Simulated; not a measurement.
**Polymorphs and borrowed structures of YLuBr6**

YLuBr6 was placed in 7 structures, borrowed from other compounds or built from prototypes, and relaxed with PBEsol and then r2SCAN+rVV10, symmetry kept. Energies are static, from a final single point; gaps are the least over its mesh and special points. Simulated, non-magnetic, generated structures, which need not be known phases.

```json
{"start": "MgTiF6 type (No. 148)", "ends in": "R-3", "volume (Å³/atom)": "31.39", "energy, r2SCAN+rVV10 (meV/atom)": "0", "gap, r2SCAN+rVV10 (eV)": "4.02", "shaken (PBEsol)": "returns (8 atoms)"}
{"start": "KCrF6 type (No. 148)", "ends in": "R-3", "volume (Å³/atom)": "35.27", "energy, r2SCAN+rVV10 (meV/atom)": "41", "gap, r2SCAN+rVV10 (eV)": "3.18", "shaken (PBEsol)": "returns (8 atoms)"}
{"start": "TaNbAl6 type (No. 123)", "ends in": "P4/mmm", "volume (Å³/atom)": "24.25", "energy, r2SCAN+rVV10 (meV/atom)": "637", "gap, r2SCAN+rVV10 (eV)": "1.58", "shaken (PBEsol)": "falls 549 meV"}
{"start": "MgZrF6 type (No. 225)", "ends in": "Fm-3m", "volume (Å³/atom)": "41.26", "energy, r2SCAN+rVV10 (meV/atom)": "120", "gap, r2SCAN+rVV10 (eV)": "3.65", "shaken (PBEsol)": "falls 71 meV"}
{"start": "LiVF6 type (No. 225)", "ends in": "Fm-3m", "volume (Å³/atom)": "41.26", "energy, r2SCAN+rVV10 (meV/atom)": "120", "gap, r2SCAN+rVV10 (eV)": "3.65", "shaken (PBEsol)": "falls 71 meV"}
{"start": "ZrCrF6 type (No. 139)", "ends in": "Fm-3m", "volume (Å³/atom)": "41.26", "energy, r2SCAN+rVV10 (meV/atom)": "120", "gap, r2SCAN+rVV10 (eV)": "3.65", "shaken (PBEsol)": "falls 71 meV"}
{"start": "LaAlH6 type (No. 166)", "ends in": "R-3m", "volume (Å³/atom)": "29.53", "energy, r2SCAN+rVV10 (meV/atom)": "489", "gap, r2SCAN+rVV10 (eV)": "1.02", "shaken (PBEsol)": "falls 452 meV"}
```
Energies count from the lowest cell; the last column tells what a randomly displaced small cell does when relaxed without symmetry, which tests only the distortions that fit it.

Of the symmetric cells the lowest is the one started from MgTiF6 type (No. 148), which ends in R-3 (No. 148), 41 meV an atom below the next (KCrF6 type (No. 148)). With PBEsol some shaken cells land within 15 meV an atom of the lowest symmetric one. Other structures, not tried here, could lie lower.

The start from MgZrF6 type (No. 225), LiVF6 type (No. 225) relaxes into the same structure as ZrCrF6 type (No. 139). The cells shaken are PBEsol's, whose volumes can differ from those tabled by ten per cent. The falls are PBEsol's, in meV an atom on the shaken cell's own mesh; a cell that falls isn't a minimum, and its place in the table may change once it distorts.

The cells in order of energy (the first three):
- MgTiF6 type (No. 148): R-3, 31.39 Å³ an atom. Y has 6 Br at 2.79 Å; Lu has 6 Br at 2.74 Å; Br has 1 Lu at 2.74 Å and 1 Y at 2.79 Å.
- KCrF6 type (No. 148): R-3, 35.27 Å³ an atom. Y is surrounded by 6 Br at 2.81 Å; Lu is surrounded by 6 Br at 2.75 Å; Br is surrounded by 1 Lu at 2.75 Å and 1 Y at 2.81 Å.
- ZrCrF6 type (No. 139): Fm-3m, 41.26 Å³ an atom. Around Y lie 6 Br at 2.77 Å; around Lu lie 6 Br at 2.72 Å; around Br lie 1 Lu at 2.72 Å and 1 Y at 2.77 Å.

The lowest symmetric cell:
```xyz
8
Lattice="3.3980 1.9618 6.2785 -3.3980 1.9618 6.2785 0.0000 -3.9237 6.2785" Properties=species:S:1:pos:R:3 pbc="T T T"
Y     0.0000    0.0000    9.4178
Lu    0.0000    0.0000    0.0000
Br   -1.1575    1.9905   11.0014
Br    2.3025    0.0072   11.0014
Br    1.1450    1.9977    7.8342
Br   -2.3025   -0.0072    7.8342
Br    1.1575   -1.9905    7.8342
Br   -1.1450   -1.9977   11.0014
```

Spin-orbit coupling is left out.

For some runs the program warns that the potential is rough where the density is thin, which bears on the empty states there.

Wall time of the runs with 8 atoms in the input: r2SCAN+rVV10 single point (7 runs), 9.2 to 29 s each; r2SCAN+rVV10 relaxation (7 runs), 26 to 80 s each; PBEsol relaxation (14 runs), 7.4 s to 4.5 min each. They ran on 4 threads of various Arm Neoverse and Intel Xeon processors. Launch command: `dft run input.yaml --threads 4 --pin off --max-ram 4608MiB --backend cpu --events-out ev --progress --plain --runs-dir out`. The times give a sense of scale, and aren't a controlled comparison. The hosts were shared with other jobs. The program was a development build.
